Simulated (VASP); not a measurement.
# BN (Qingsongite) under strain, part 2 of 4

Aim: follow the gap and pressure of BN (Qingsongite) through compression, expansion and shear. All runs use PBE. Left out of this account: 1 further run (self-consistent run: a reference on another mesh). The start is a cell from a database of measured crystal structures.

VASP 6.6.1; PBE; plane waves and PAW (B, N).

So far, least gap on mesh and path (eV): step 2 (bands, cell as listed) 4.46.

### Step 3. Bands, volume times 1.04

The cell is expanded evenly, with fractional positions held.

Contents of INCAR:

```
SYSTEM = BN
PREC = Accurate
ENCUT = 520
EDIFF = 1E-06
NELM = 100
ISMEAR = -1
SIGMA = 0.05
LREAL = .FALSE.
ALGO = Normal
GGA = PE
NBANDS = 16
LORBIT = 11
LWAVE = .FALSE.
LCHARG = .FALSE.
KPAR = 2
```

Contents of POSCAR:

```
BN
1.0
    0.0000000000      1.8312856224      1.8312856224
    1.8312856224      0.0000000000      1.8312856224
    1.8312856224      1.8312856224      0.0000000000
B N
1 1
Direct
    0.0000000000      0.0000000000      0.0000000000
    0.2500000000      0.2500000000      0.2500000000
```

Contents of KPOINTS:

```
Automatic mesh
0
Gamma
11 11 11
0 0 0
```

Contents of KPOINTS_OPT:

```
Line mode
16
Line-mode
Reciprocal
  0.00000000   0.00000000   0.00000000 GAMMA
  0.50000000   0.00000000   0.50000000 X

  0.50000000   0.00000000   0.50000000 X
  0.50000000   0.25000000   0.75000000 W

  0.50000000   0.25000000   0.75000000 W
  0.37500000   0.37500000   0.75000000 K

  0.37500000   0.37500000   0.75000000 K
  0.00000000   0.00000000   0.00000000 GAMMA

  0.00000000   0.00000000   0.00000000 GAMMA
  0.50000000   0.50000000   0.50000000 L

  0.50000000   0.50000000   0.50000000 L
  0.62500000   0.25000000   0.62500000 U

  0.62500000   0.25000000   0.62500000 U
  0.50000000   0.25000000   0.75000000 W

  0.50000000   0.25000000   0.75000000 W
  0.50000000   0.50000000   0.50000000 L

  0.50000000   0.50000000   0.50000000 L
  0.37500000   0.37500000   0.75000000 K

  0.62500000   0.25000000   0.62500000 U
  0.50000000   0.00000000   0.50000000 X
```

The projector-augmented-wave data sets are B and N (PBE family, release 64).

Run with:

```bash
mpirun -np 2 vasp_std
```

Output:

```text
[... set-up lines as in an earlier step ...]
 entering main loop
       N       E                     dE             d eps       ncg     rms          rms(c)
DAV:   1     0.124711113349E+02    0.12471E+02   -0.46195E+03  1824   0.495E+02
DAV:   2    -0.178728833396E+02   -0.30344E+02   -0.29279E+02  2384   0.134E+02
DAV:   3    -0.183452739413E+02   -0.47239E+00   -0.47219E+00  2000   0.137E+01
DAV:   4    -0.183455988958E+02   -0.32495E-03   -0.32495E-03  2392   0.410E-01
DAV:   5    -0.183455991037E+02   -0.20793E-06   -0.20794E-06  2008   0.983E-03    0.649E+00
DAV:   6    -0.175111423539E+02    0.83446E+00   -0.26613E+00  2232   0.674E+00    0.312E+00
DAV:   7    -0.174514667409E+02    0.59676E-01   -0.87902E-02  2112   0.191E+00    0.188E+00
DAV:   8    -0.174386240555E+02    0.12843E-01   -0.26939E-02  2072   0.916E-01    0.176E-01
DAV:   9    -0.174387672741E+02   -0.14322E-03   -0.12172E-03  2096   0.198E-01    0.850E-02
DAV:  10    -0.174388614151E+02   -0.94141E-04   -0.13881E-04  2128   0.721E-02    0.144E-02
DAV:  11    -0.174388659690E+02   -0.45539E-05   -0.64721E-06  2376   0.159E-02    0.944E-03
DAV:  12    -0.174388661841E+02   -0.21510E-06   -0.85082E-07  1392   0.488E-03
   1 F= -.17438866E+02 E0= -.17438866E+02  d E =-.281887E-11
 Start KPOINTS_OPT (optional k-point list driver)
k-point batch [1-56\160]
       N       E                     dE             ncg
DAV:   1     0.122365865373E+04   -0.20531E+05     1848
DAV:   2    -0.405556418818E+03   -0.16292E+04     2360
DAV:   3    -0.428657723411E+03   -0.23101E+02     2168
DAV:   4    -0.428671114029E+03   -0.13391E-01     2296
DAV:   5    -0.428671121852E+03   -0.78232E-05     2192
DAV:   6    -0.428671121859E+03   -0.66033E-08     1784
[...]
k-point batch [113-160\160]
       N       E                     dE             ncg
DAV:   1     0.458432100688E+04   -0.19329E+05     1576
DAV:   2     0.317640890823E+04   -0.14079E+04     2024
DAV:   3     0.315708439564E+04   -0.19325E+02     1904
DAV:   4     0.315707270600E+04   -0.11690E-01     1992
DAV:   5     0.315707269899E+04   -0.70132E-05     1960
DAV:   6     0.315707269898E+04   -0.71923E-08     1624
```

The job ended after 14 s (2 MPI ranks of AMD EPYC 7R43, shared host; peak memory 0.2 GiB; 28 s of CPU time).

Parts of OUTCAR (step 3):

```text
  LATTYP: Found a face centered cubic cell.
 ALAT       =     3.6625712448

The static configuration has the point symmetry T_d .

 Found     56 irreducible k-points:

   ENCUT  =  520.0 eV  38.22 Ry    6.18 a.u.   4.82  4.82  4.82*2*pi/ulx,y,z

   NELECT =       8.0000    total number of electrons

 E-fermi :   8.0013

 k-point     1 :       0.0000    0.0000    0.0000
  band No.  band energies     occupation
      1     -12.8640      2.00000
      2       6.9275      2.00000
      3       6.9275      2.00000
      4       6.9275      2.00000
      5      15.5609      0.00000
      6      15.5609      0.00000
      7      15.5609      0.00000
      8      16.6462      0.00000
      9      30.9507      0.00000
    ...

 k-point     2 :       0.0909    0.0000    0.0000
  band No.  band energies     occupation
      1     -12.6694      2.00000
      2       5.8846      2.00000
      3       6.7238      2.00000
      4       6.7238      2.00000
      5      15.7257      0.00000
      6      15.8694      0.00000
      7      15.8694      0.00000
      8      17.3565      0.00000
      9      30.8003      0.00000
    ...

  Total       -0.8269093     -0.8269093     -0.8269093      0.0000000      0.0000000     -0.0000000
  in kB     -107.8624370   -107.8624370   -107.8624370      0.0000000      0.0000000     -0.0000000
  external PRESSURE =    -107.8624370 kB  Pullay stress =       0.0000000 kB

  energy-cutoff  :      520.00
  volume of cell :       12.28
      direct lattice vectors                 reciprocal lattice vectors
     0.000000000  1.831285622  1.831285622    -0.273032232  0.273032232  0.273032232
     1.831285622  0.000000000  1.831285622     0.273032232 -0.273032232  0.273032232
     1.831285622  1.831285622  0.000000000     0.273032232  0.273032232 -0.273032232

 POSITION                                       TOTAL-FORCE (eV/Angst)
 -----------------------------------------------------------------------------------
      0.00000      0.00000      0.00000         0.000000      0.000000      0.000000
      0.91564      0.91564      0.91564        -0.000000     -0.000000     -0.000000
 -----------------------------------------------------------------------------------
    total drift:                                0.000000      0.000000      0.000000

  FREE ENERGIE OF THE ION-ELECTRON SYSTEM (eV)
  ---------------------------------------------------
  free  energy   TOTEN  =       -17.4388661841 eV

  energy  without entropy=      -17.4388661841  energy(sigma->0) =      -17.43886618

 total charge
# of ion       s       p       d       tot
------------------------------------------
    1        0.664   1.308   0.000   1.972
    2        1.210   2.726   0.000   3.936
--------------------------------------------------
tot          1.874   4.034   0.000   5.908

[... 4 parts as in an earlier step ...]

[... 6 further parts left out ...]
```

Numbers from this step:

| Item | Value |
| --- | --- |
| free energy (TOTEN) | -17.44 eV |
| Fermi energy | 8.001 eV |
| pressure | -10.79 GPa |
| least gap on mesh and path | 4.417 eV |
| least direct gap on mesh and path | 8.633 eV |

The electronic bands at the labelled points (eV, zero at the valence-band top; v1 is the highest filled band, c1 the lowest empty one):

```csv
point,v3,v2,v1,c1,c2,c3,c4
Γ,0.00,0.00,0.00,8.63,8.63,8.63,9.72
0.47 of the way,-3.54,-2.66,-2.66,6.84,11.33,12.64,12.64
X,-8.66,-4.71,-4.71,4.42,9.01,17.32,17.32
0.47 of the way,-8.31,-5.46,-5.41,6.18,10.43,15.90,16.93
W,-7.42,-6.67,-6.24,9.43,12.84,14.05,14.26
0.47 of the way,-7.73,-7.10,-5.00,8.16,12.74,14.01,15.81
K,-7.92,-7.35,-3.92,6.79,12.50,15.34,16.09
0.47 of the way,-6.00,-4.12,-1.25,10.25,10.70,11.13,13.20
Γ,0.00,0.00,0.00,8.63,8.63,8.63,9.72
0.53 of the way,-5.81,-1.18,-1.18,9.28,10.19,10.19,13.29
L,-10.34,-1.87,-1.87,9.64,10.49,10.49,14.85
0.53 of the way,-9.51,-4.57,-2.84,8.54,12.45,12.67,15.07
U,-7.92,-7.35,-3.92,6.79,12.50,15.34,16.09
0.47 of the way,-7.77,-7.16,-4.78,7.89,12.69,14.20,15.97
W,-7.42,-6.67,-6.24,9.43,12.84,14.05,14.26
0.53 of the way,-9.49,-4.42,-3.13,9.48,10.69,13.57,15.22
L,-10.34,-1.87,-1.87,9.64,10.49,10.49,14.85
0.53 of the way,-9.51,-4.57,-2.84,8.54,12.45,12.67,15.07
K,-7.92,-7.35,-3.92,6.79,12.50,15.34,16.09
jump to U,-7.92,-7.35,-3.92,6.79,12.50,15.34,16.09
0.47 of the way,-8.43,-5.85,-4.48,5.44,10.05,16.69,16.90
X,-8.66,-4.71,-4.71,4.42,9.01,17.32,17.32
```

Of the projections kept (B, N), the largest for each band there; the rest of the weight can lie on other orbitals:

```
point      v3      v2      v1      c1      c2      c3      c4
    Γ  N 0.86  N 0.86  N 0.86  B 0.92  B 0.92  B 0.92  N 0.73
    X  N 0.53  N 0.62  N 0.62  B 0.59  B 0.88  B 0.55  B 0.55
    W  B 0.51  N 0.65  N 0.54  N 0.86  B 0.75  N 0.51  B 1.00
    K  N 0.51  N 0.58  N 0.64  B 0.57  B 0.56  B 0.60  B 0.62
    Γ  N 0.86  N 0.86  N 0.86  B 0.92  B 0.92  B 0.92  N 0.73
    L  B 0.50  N 0.72  N 0.72  B 0.61  B 0.78  B 0.78  N 0.80
```

The electronic bands as a text plot (rows in eV, shown from -8.0 to 9.7 only):

```
    9.3 | +    ++++  ++     +  ++ + ++++++++      ++++  + +     +
    8.6 |+                 +    +++++       +    +         +
    7.9 | ++        +  +  +                  +  +           +
    7.1 |   +           ++                    ++             +
    6.4 |    +                                                +
    5.7 |     +    +
    4.9 |      ++ +                                            +
    4.2 |        +                                              +
    3.4 |
    2.7 |
    2.0 |
    1.2 |
    0.5 |
   -0.2 |*                     ******
   -1.0 | **                 ** *    **
   -1.7 |  *                *  **   *  ****             **
   -2.5 |   *              *  *            **         ** **
   -3.2 |    **           *    *             *       **   ***
   -3.9 |      *        **   **      *      * **             **
   -4.7 |    *  ***    *                        *   **     *   **
   -5.4 |     *    *        *                *   * *           *
   -6.2 |           ***    * *        *           * *       *
   -6.9 |      *      **  *                   * ****          *
   -7.6 |           ****** **          *       ****          *
         Γ       X    W  K        Γ      L     U  W     L   K|U X
```

The gap is 4.42 eV, indirect, from Γ to X. That is -0.04 eV from the cell as listed. The pressure is -10.79 GPa.

### Step 4. Bands, volume times 1.08

The cell is expanded evenly, with fractional positions held.

INCAR is that of step 3.

Contents of POSCAR:

```
BN
1.0
    0.0000000000      1.8544689142      1.8544689142
    1.8544689142      0.0000000000      1.8544689142
    1.8544689142      1.8544689142      0.0000000000
B N
1 1
Direct
    0.0000000000      0.0000000000      0.0000000000
    0.2500000000      0.2500000000      0.2500000000
```

KPOINTS is that of step 3.

KPOINTS_OPT is that of step 3.

Run with:

```bash
mpirun -np 2 vasp_std
```

Output:

```text
[... set-up lines as in an earlier step ...]
 entering main loop
       N       E                     dE             d eps       ncg     rms          rms(c)
DAV:   1     0.122809246251E+02    0.12281E+02   -0.45105E+03  1816   0.490E+02
DAV:   2    -0.177794379848E+02   -0.30060E+02   -0.29109E+02  2352   0.132E+02
DAV:   3    -0.182450378019E+02   -0.46560E+00   -0.46543E+00  2048   0.135E+01
DAV:   4    -0.182453652560E+02   -0.32745E-03   -0.32745E-03  2320   0.416E-01
DAV:   5    -0.182453654886E+02   -0.23261E-06   -0.23259E-06  2096   0.103E-02    0.629E+00
DAV:   6    -0.174508909615E+02    0.79447E+00   -0.27417E+00  2216   0.669E+00    0.300E+00
DAV:   7    -0.174014091661E+02    0.49482E-01   -0.77893E-02  2104   0.182E+00    0.183E+00
DAV:   8    -0.173898191697E+02    0.11590E-01   -0.25336E-02  2024   0.881E-01    0.159E-01
DAV:   9    -0.173899324359E+02   -0.11327E-03   -0.12808E-03  2088   0.195E-01    0.804E-02
DAV:  10    -0.173900305435E+02   -0.98108E-04   -0.14310E-04  2080   0.733E-02    0.137E-02
DAV:  11    -0.173900353041E+02   -0.47605E-05   -0.66148E-06  2400   0.160E-02    0.902E-03
DAV:  12    -0.173900355634E+02   -0.25931E-06   -0.83227E-07  1432   0.484E-03
   1 F= -.17390036E+02 E0= -.17390036E+02  d E =-.850333E-11
 Start KPOINTS_OPT (optional k-point list driver)
k-point batch [1-56\160]
       N       E                     dE             ncg
DAV:   1     0.107415100216E+04   -0.20003E+05     1816
DAV:   2    -0.520072472921E+03   -0.15942E+04     2368
DAV:   3    -0.543804327488E+03   -0.23732E+02     2152
DAV:   4    -0.543819585841E+03   -0.15258E-01     2296
DAV:   5    -0.543819595551E+03   -0.97100E-05     2168
DAV:   6    -0.543819595558E+03   -0.74854E-08     1808
[...]
k-point batch [113-160\160]
       N       E                     dE             ncg
DAV:   1     0.431562228249E+04   -0.19785E+05     1584
DAV:   2     0.285415352231E+04   -0.14615E+04     2008
DAV:   3     0.283191112141E+04   -0.22242E+02     1920
DAV:   4     0.283189660595E+04   -0.14515E-01     1976
DAV:   5     0.283189659706E+04   -0.88982E-05     1976
DAV:   6     0.283189659705E+04   -0.81623E-08     1592
```

Wall time 15 s (2 MPI ranks); peak memory 0.2 GiB.

Parts of OUTCAR (step 4):

```text
  LATTYP: Found a face centered cubic cell.
 ALAT       =     3.7089378284

The static configuration has the point symmetry T_d .

 Found     56 irreducible k-points:

   ENCUT  =  520.0 eV  38.22 Ry    6.18 a.u.   4.88  4.88  4.88*2*pi/ulx,y,z

   NELECT =       8.0000    total number of electrons

 E-fermi :   7.5015

 k-point     1 :       0.0000    0.0000    0.0000
  band No.  band energies     occupation
      1     -12.8978      2.00000
      2       6.4843      2.00000
      3       6.4843      2.00000
      4       6.4843      2.00000
      5      14.9387      0.00000
      6      14.9387      0.00000
      7      14.9387      0.00000
      8      15.6102      0.00000
      9      29.8220      0.00000
    ...

 k-point     2 :       0.0909    0.0000    0.0000
  band No.  band energies     occupation
      1     -12.7092      2.00000
      2       5.4652      2.00000
      3       6.2888      2.00000
      4       6.2888      2.00000
      5      15.0145      0.00000
      6      15.2343      0.00000
      7      15.2343      0.00000
      8      16.3854      0.00000
      9      29.7443      0.00000
    ...

  Total       -1.7902947     -1.7902947     -1.7902947     -0.0000000     -0.0000000      0.0000000
  in kB     -224.8777255   -224.8777255   -224.8777255     -0.0000000     -0.0000000      0.0000000
  external PRESSURE =    -224.8777255 kB  Pullay stress =       0.0000000 kB

  energy-cutoff  :      520.00
  volume of cell :       12.76
      direct lattice vectors                 reciprocal lattice vectors
     0.000000000  1.854468914  1.854468914    -0.269618971  0.269618971  0.269618971
     1.854468914  0.000000000  1.854468914     0.269618971 -0.269618971  0.269618971
     1.854468914  1.854468914  0.000000000     0.269618971  0.269618971 -0.269618971

 POSITION                                       TOTAL-FORCE (eV/Angst)
 -----------------------------------------------------------------------------------
      0.00000      0.00000      0.00000        -0.000000     -0.000000     -0.000000
      0.92723      0.92723      0.92723         0.000000      0.000000      0.000000
 -----------------------------------------------------------------------------------
    total drift:                               -0.000000     -0.000000      0.000000

  FREE ENERGIE OF THE ION-ELECTRON SYSTEM (eV)
  ---------------------------------------------------
  free  energy   TOTEN  =       -17.3900355634 eV

  energy  without entropy=      -17.3900355634  energy(sigma->0) =      -17.39003556

 total charge
# of ion       s       p       d       tot
------------------------------------------
    1        0.653   1.259   0.000   1.912
    2        1.207   2.691   0.000   3.898
--------------------------------------------------
tot          1.859   3.951   0.000   5.810

[... 4 parts as in an earlier step ...]

[... 6 further parts left out ...]
```

This step gave:

```yaml
free_energy_toten: -17.39 eV
fermi_energy: 7.502 eV
pressure: -22.49 GPa
least_gap_on_mesh_and_path: 4.374 eV
least_direct_gap_on_mesh_and_path: 8.454 eV
```

Electronic bands along the path, in eV, zero at the valence-band top; v1 is the highest filled band, c1 the lowest empty one:

| point | v3 | v2 | v1 | c1 | c2 | c3 | c4 |
| --- | --- | --- | --- | --- | --- | --- | --- |
| Γ | 0.00 | 0.00 | 0.00 | 8.45 | 8.45 | 8.45 | 9.13 |
| 0.53 of the way | -4.27 | -2.99 | -2.99 | 6.30 | 10.62 | 13.09 | 13.09 |
| X | -8.43 | -4.54 | -4.54 | 4.37 | 8.79 | 16.77 | 16.77 |
| 0.47 of the way | -8.09 | -5.25 | -5.21 | 6.08 | 10.16 | 15.39 | 16.39 |
| W | -7.26 | -6.41 | -5.99 | 9.27 | 12.40 | 13.49 | 14.03 |
| 0.47 of the way | -7.54 | -6.82 | -4.81 | 8.01 | 12.38 | 13.55 | 15.34 |
| K | -7.73 | -7.06 | -3.77 | 6.67 | 12.14 | 14.89 | 15.54 |
| 0.47 of the way | -5.85 | -3.97 | -1.20 | 9.94 | 10.45 | 10.80 | 12.72 |
| Γ | 0.00 | 0.00 | 0.00 | 8.45 | 8.45 | 8.45 | 9.13 |
| 0.47 of the way | -4.72 | -0.95 | -0.95 | 8.81 | 9.77 | 9.77 | 12.33 |
| L | -10.01 | -1.80 | -1.80 | 9.16 | 10.28 | 10.28 | 14.47 |
| 0.47 of the way | -9.39 | -3.94 | -2.55 | 8.65 | 11.49 | 11.93 | 14.65 |
| U | -7.73 | -7.06 | -3.77 | 6.67 | 12.14 | 14.89 | 15.54 |
| 0.47 of the way | -7.58 | -6.87 | -4.60 | 7.75 | 12.32 | 13.74 | 15.49 |
| W | -7.26 | -6.41 | -5.99 | 9.27 | 12.40 | 13.49 | 14.03 |
| 0.47 of the way | -8.95 | -4.79 | -3.36 | 9.24 | 10.54 | 13.60 | 14.87 |
| L | -10.01 | -1.80 | -1.80 | 9.16 | 10.28 | 10.28 | 14.47 |
| 0.53 of the way | -9.21 | -4.44 | -2.73 | 8.36 | 11.98 | 12.35 | 14.59 |
| K | -7.73 | -7.06 | -3.77 | 6.67 | 12.14 | 14.89 | 15.54 |
| jump to U | -7.73 | -7.06 | -3.77 | 6.67 | 12.14 | 14.89 | 15.54 |
| 0.53 of the way | -8.26 | -5.41 | -4.36 | 5.17 | 9.56 | 16.30 | 16.44 |
| X | -8.43 | -4.54 | -4.54 | 4.37 | 8.79 | 16.77 | 16.77 |

Of the projections kept (B, N), the largest for each band there; the rest of the weight can lie on other orbitals:

```csv
point,v3,v2,v1,c1,c2,c3,c4
Γ,N 0.86,N 0.86,N 0.86,B 0.92,B 0.92,B 0.92,N 0.71
X,N 0.53,N 0.63,N 0.63,B 0.60,B 0.87,B 0.55,B 0.55
W,B 0.51,N 0.66,N 0.55,N 0.86,B 0.75,N 0.52,B 0.99
K,B 0.50,N 0.59,N 0.65,B 0.58,B 0.54,B 0.60,B 0.63
Γ,N 0.86,N 0.86,N 0.86,B 0.92,B 0.92,B 0.92,N 0.71
L,B 0.50,N 0.72,N 0.72,B 0.62,B 0.78,B 0.78,N 0.79
```

The electronic bands as a text plot (rows in eV, shown from -8.0 to 9.1 only):

```
    8.8 |+      +++  +     +    +++++++++   +    +              +
    8.1 |++            +  +                  +             +
    7.3 |  ++       +    +                    + +           +
    6.6 |    +          +                      +             +
    5.9 |     +    +                                          +
    5.2 |      +                                               +
    4.5 |       +++                                             +
    3.8 |
    3.1 |
    2.3 |
    1.6 |
    0.9 |
    0.2 |*                      ****
   -0.5 | *                   **** ***
   -1.2 |  *                 *  *     **
   -1.9 |   *               *  *    *   ****           ****
   -2.6 |   **             *  *            **         **   *
   -3.4 |     *          **    *             **      **   * **
   -4.1 |    * **       *    **      *      *  **   **        **
   -4.8 |     *  ***   *                           *       *    *
   -5.5 |           * *    ***        *      *   *  *          *
   -6.2 |            **                           **        * *
   -6.9 |      *       **** *                 *****          *
   -7.6 |       *   ********           *       *** *         **
         Γ       X    W  K        Γ      L     U  W     L   K|U X
```

The gap is 4.37 eV, indirect, from Γ to X. That is -0.09 eV from the cell as listed. The pressure is -22.49 GPa.

[end of part 2 of 4]

[Lines on the potential files, build, host, timing and source positions are cut from VASP's logs without a mark.]

[Logs are printed without paths, hosts, clocks, repeated set-up lines and the standing remarks that a program may print on its own settings, such as how far it seeks lower states.]

[Hosts, paths, dates, database ids (printed as entryN), source tags and the programs' standing remarks are cut or masked in the printed files.]

[A measured line is paired with the nearest computed mode of its activity, which favours agreement.]

[In band tables of VASP the shares of atoms and orbitals are scaled to a sum of 1 inside the atoms' spheres.]
